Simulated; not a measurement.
**Hf2S: from a guess to a relaxed structure**

Computed with an electronic-structure code, DFT PBE, scalar-relativistic, plane waves, PAW. Cutoff 420 eV, Gaussian smearing, Γ-centred meshes. Cell and atoms relax first on a coarse mesh and then on a finer one. In between, the cell is made exact in the group found at 0.06 Å. In metals the finer mesh still leaves noise of several meV/atom or more. The steps can't lower the symmetry of their start. No spin polarisation.

The cell of Hf2S is invented: ordered vacancies on the anion sites of nickel arsenide (P-6m2, No. 187) (occupants of the shared sites, in ratio, S: 1, vacant: 1). The dimensions are guesses.

```cif
data_structure
_symmetry_space_group_name_H-M 'P-6m2'
_symmetry_Int_Tables_number 187
_cell_length_a 3.8158
_cell_length_b 3.8158
_cell_length_c 5.9145
_cell_angle_alpha 90.000
_cell_angle_beta 90.000
_cell_angle_gamma 120.000
_cell_volume 74.58
loop_
_atom_site_label
_atom_site_type_symbol
_atom_site_symmetry_multiplicity
_atom_site_Wyckoff_symbol
_atom_site_fract_x
_atom_site_fract_y
_atom_site_fract_z
_atom_site_occupancy
Hf1 Hf 2 i 0.66667 0.33333 0.75000 1
S1 S 1 a 0.00000 0.00000 0.00000 1
```

Energies over the elements count from the elements' standard structures at the same level, with no fitted energy shifts.

Question: Which structure results?

Answer: The symmetry stays P-6m2 (No. 187). The volume per atom shrinks by 19.5 %, from 24.9 to 20.0 Å³. The shortest distance goes from 2.65 Å (Hf–S) to 2.58 Å (Hf–S). The ratio c/a of the conventional cell changes by a factor of 1.34. The energy falls by about 0.50 eV/atom (the start's value is from the coarse mesh). Conventional cell: a = 3.220 Å, c = 6.687 Å. Hf is surrounded by 3 S at 2.58 Å, 7 Hf at 3.10–3.22 Å and 1 Hf at 3.59 Å; S has 6 Hf at 2.58 Å and 6 S at 3.22 Å.

```xyz
3
Lattice="3.2197 0.0000 0.0000 -1.6098 2.7883 0.0000 0.0000 0.0000 6.6869" Properties=species:S:1:pos:R:3 pbc="T T T"
Hf    0.0000    0.0000    4.8943
Hf    0.0000    0.0000    1.7926
S     0.0000    1.8589    0.0000
```

Question: How does it come out in energy, and is it a metal?

Answer:

* Energy over the elements: −0.66 eV/atom
* Gap on the 18×18×8 mesh of the 3-atom cell: 0 eV (the bands overlap slightly)

It lies below the elements, which doesn't yet make it stable against other compounds or structures.

The last run used Gaussian smearing of 0.10 eV. Spin–orbit coupling, which can matter for Hf, is left out. The zero gap may come from the functional, which often closes small gaps, or the cell may be a true semimetal. The reference form of S is held partly by dispersion forces, which this level lacks. Symmetry constrained the relaxation, so the result can be a saddle point.

Wall time of the runs with 3 atoms in the input, where recorded: PBE single point, 4.6 s; PBE cell relaxation (2 runs), 50 s to 4 min each. They ran on one thread of Arm Neoverse V1. Launch command: `dft run input.yaml --threads 1 --pin off --max-ram 2048MiB --backend cpu --events-out ev --progress --plain --runs-dir out`. The times give a sense of scale, and aren't a controlled comparison. The hosts were shared with other jobs. The program was a development build.
